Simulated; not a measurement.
Method: DFT PBE, scalar-relativistic, plane waves, PAW. Settings: cutoff 420 eV, Γ-centred meshes spaced at most about 0.3 Å⁻¹, and about 0.25 Å⁻¹ or finer for metals (2π included), Gaussian smearing. No spin polarisation.

Temperature and zero-point effects are left out.

Two forms of Sr₂B₃ were relaxed alike.

1.

```yaml
crystal:
  lattice:
    - [-2.74431, 2.74431, 4.34643]
    - [2.74431, -2.74431, 4.34643]
    - [2.74431, 2.74431, -4.34643]
  atoms:
    - { symbol: Sr, position: [0.75000, 0.25000, 0.50000] }
    - { symbol: Sr, position: [0.25000, 0.75000, 0.50000] }
    - { symbol: B, position: [0.31955, 0.31955, 0.00000] }
    - { symbol: B, position: [0.68045, 0.68045, 0.00000] }
    - { symbol: B, position: [0.50000, 0.50000, 0.00000] }
```

2.

```yaml
crystal:
  lattice:
    - [3.90429, -1.60436, 0.00000]
    - [3.90429, 1.60436, 0.00000]
    - [-3.08441, 0.00000, 7.76536]
  atoms:
    - { symbol: Sr, position: [0.60304, 0.60304, 0.75973] }
    - { symbol: Sr, position: [0.39696, 0.39696, 0.24027] }
    - { symbol: B, position: [0.00000, 0.00000, 0.00000] }
    - { symbol: B, position: [0.76420, 0.76420, 0.50107] }
    - { symbol: B, position: [0.23580, 0.23580, 0.49893] }
```

Task: Which is lower in energy, and by how much?

Result: Cell 2 is lower, by 63 meV/atom. Cell 1 has space group I4/mmm (No. 139), 26.2 Å³/atom and no gap on its mesh; cell 2 has space group C2/m (No. 12), 19.5 Å³/atom and no gap. Counting B atoms around Sr (those within 1.25 times the shortest such distance or 1.15 times the sum of covalent radii; a plus sign parts nearer from farther groups), cell 1 has Sr 4+4 and cell 2 has Sr 9. Cell 1 holds B–B units of three or more atoms (shortest 1.57 Å); cell 2 holds B–B chains (shortest 1.62 Å). The denser one is the lower, and pressure would at first widen the difference. Even the lower one lies +0.46 eV/atom against the reference forms of the elements (uncorrected), so neither is stable at this level. In cell 1, around Sr lie 4 B at 2.81 Å and 4 B at 3.50 Å; around B on a site of symmetry 4mm lie 1 B at 1.57 Å and 4 Sr at 2.81 Å; B on a site of symmetry 4/mmm has 2 B at 1.57 Å. In cell 2, around Sr lie 9 B at 2.87–3.17 Å and 2 Sr at 3.21 Å; B on a site of symmetry 2/m has 6 Sr at 2.91–3.01 Å and 2 B at 3.21 Å; B on a site of symmetry m is surrounded by 2 B at 1.62 Å, 2 Sr at 2.87–2.89 Å and 4 Sr at 3.17 Å. Origin: cell 1, invented; cell 2, invented, then shaken at random and relaxed again. The lowest form computed isn't among them: it has space group P-4m2 (No. 115), 18.7 Å³/atom and lies 193 meV/atom below the best shown.

Cells relaxed within their symmetry can be saddle points. Some structure types and database cells were kept out of the candidates from the start, so a known form may be missing.
